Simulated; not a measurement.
## MgF₂: from a first guess to the relaxed CdI2 type

First guess:

```
CELL_PARAMETERS angstrom
2.88784 0.00000 0.00000
-1.44392 2.50094 0.00000
0.00000 0.00000 4.62054
ATOMIC_POSITIONS crystal
Mg 0.00000 0.00000 0.00000
F 0.33333 0.66667 0.25000
F 0.66667 0.33333 0.75000
```

Method: DFT, PBE, PAW with the program's default frozen-core files, scalar-relativistic.

Cell and atoms relax within the symmetry of the start on a 13×13×7 k mesh with 0.05 eV Fermi–Dirac smearing.

The start is built from a prototype, known or not as a phase of this compound; the cutoff is 420 eV.

Q: What is the pressure of the first guess?

A: 2.86 GPa.

Q: What does it relax to?

A: a = 3.112 Å, b = 3.112 Å, c = 5.151 Å, α = 90.00°, β = 90.00°, γ = 120.00° (conventional cell), 14.40 Å³ per atom:
Space group P-3m1 (No. 164). a = 3.112 Å, b = 3.112 Å, c = 5.151 Å, α = 90.00°, β = 90.00°, γ = 120.00°
| atom | site | symmetry | x | y | z |
| --- | --- | --- | --- | --- | --- |
| Mg | 1a | -3m. | 0.0000 | 0.0000 | 0.0000 |
| F | 2d | 3m. | 0.3333 | 0.6667 | 0.1827 |

Q: How much energy does the relaxation release?

A: 170 meV/atom.

Timing: the run behind this (3 atoms in its input) took 81 s of wall time on one thread (processor not recorded). The program was a development build.
